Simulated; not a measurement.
Cu Kα1 powder pattern (kinematic, no thermal factors).
```json
{"2θ (°)": "17.80", "relative intensity": "24"}
{"2θ (°)": "22.18", "relative intensity": "100"}
{"2θ (°)": "24.92", "relative intensity": "2"}
{"2θ (°)": "25.64", "relative intensity": "11"}
{"2θ (°)": "26.41", "relative intensity": "27"}
{"2θ (°)": "28.26", "relative intensity": "61"}
{"2θ (°)": "32.03", "relative intensity": "6"}
{"2θ (°)": "36.05", "relative intensity": "41"}
{"2θ (°)": "36.62", "relative intensity": "35"}
{"2θ (°)": "37.14", "relative intensity": "94"}
{"2θ (°)": "38.52", "relative intensity": "86"}
{"2θ (°)": "40.01", "relative intensity": "11"}
{"2θ (°)": "42.28", "relative intensity": "2"}
{"2θ (°)": "43.19", "relative intensity": "17"}
{"2θ (°)": "44.17", "relative intensity": "15"}
{"2θ (°)": "45.24", "relative intensity": "6"}
{"2θ (°)": "47.77", "relative intensity": "29"}
{"2θ (°)": "48.58", "relative intensity": "12"}
{"2θ (°)": "49.39", "relative intensity": "4"}
{"2θ (°)": "51.12", "relative intensity": "2"}
{"2θ (°)": "52.68", "relative intensity": "17"}
{"2θ (°)": "53.02", "relative intensity": "21"}
{"2θ (°)": "54.37", "relative intensity": "9"}
{"2θ (°)": "54.99", "relative intensity": "5"}
{"2θ (°)": "55.32", "relative intensity": "4"}
{"2θ (°)": "57.68", "relative intensity": "1"}
{"2θ (°)": "58.64", "relative intensity": "5"}
{"2θ (°)": "59.80", "relative intensity": "14"}
{"2θ (°)": "59.88", "relative intensity": "4"}
{"2θ (°)": "60.69", "relative intensity": "3"}
{"2θ (°)": "60.85", "relative intensity": "10"}
{"2θ (°)": "61.04", "relative intensity": "10"}
{"2θ (°)": "62.31", "relative intensity": "5"}
{"2θ (°)": "64.86", "relative intensity": "3"}
{"2θ (°)": "65.87", "relative intensity": "10"}
{"2θ (°)": "66.82", "relative intensity": "1"}
{"2θ (°)": "66.87", "relative intensity": "1"}
{"2θ (°)": "66.98", "relative intensity": "6"}
{"2θ (°)": "68.44", "relative intensity": "1"}
{"2θ (°)": "69.60", "relative intensity": "4"}
{"2θ (°)": "70.41", "relative intensity": "3"}
{"2θ (°)": "72.55", "relative intensity": "3"}
{"2θ (°)": "72.88", "relative intensity": "20"}
{"2θ (°)": "73.19", "relative intensity": "3"}
{"2θ (°)": "73.84", "relative intensity": "14"}
{"2θ (°)": "78.01", "relative intensity": "12"}
{"2θ (°)": "78.66", "relative intensity": "1"}
{"2θ (°)": "79.12", "relative intensity": "6"}
{"2θ (°)": "79.91", "relative intensity": "1"}
{"2θ (°)": "81.01", "relative intensity": "11"}
{"2θ (°)": "81.28", "relative intensity": "2"}
{"2θ (°)": "82.72", "relative intensity": "3"}
{"2θ (°)": "84.09", "relative intensity": "2"}
{"2θ (°)": "84.51", "relative intensity": "3"}
{"2θ (°)": "84.70", "relative intensity": "1"}
{"2θ (°)": "85.93", "relative intensity": "2"}
{"2θ (°)": "86.35", "relative intensity": "7"}
{"2θ (°)": "86.51", "relative intensity": "3"}
{"2θ (°)": "86.69", "relative intensity": "6"}
{"2θ (°)": "87.84", "relative intensity": "1"}
{"2θ (°)": "88.80", "relative intensity": "3"}
{"2θ (°)": "89.45", "relative intensity": "6"}
```

The pattern is computed from a structure relaxed with the program, DFT PBE, scalar-relativistic, plane waves, PAW. No spin polarisation. Its elements are Ca, Cl.

Question: Give the structure.

Answer: CaCl2.
Space group Cmc2_1 (No. 36). a = 6.944 Å, b = 7.141 Å, c = 6.744 Å, α = 90.00°, β = 90.00°, γ = 90.00°
```
atom  site  symmetry       x       y       z
  Ca    4a       m.. 0.5000  0.1820  0.2048
  Cl    8b         1  0.2561  0.0782  0.8976
```

A pattern alone doesn't exclude other cells with like lines; this is the one computed.

It was reached by relaxing an invented guess, and it needn't be the stable form of this composition.

Wall times with 6 atoms in the input, where recorded: PBE cell relaxation, 87 s; PBE single point, 1.8 min. They ran on one thread of Intel Xeon Platinum 8375C (Ice Lake). Launch command: `dft run input.yaml --threads 1 --pin off --max-ram 2560MiB --backend cpu --events-out ev --progress --plain --runs-dir out`. Each time covers all that its run computed. The hosts were shared, so the times are rough. The program was a development build.
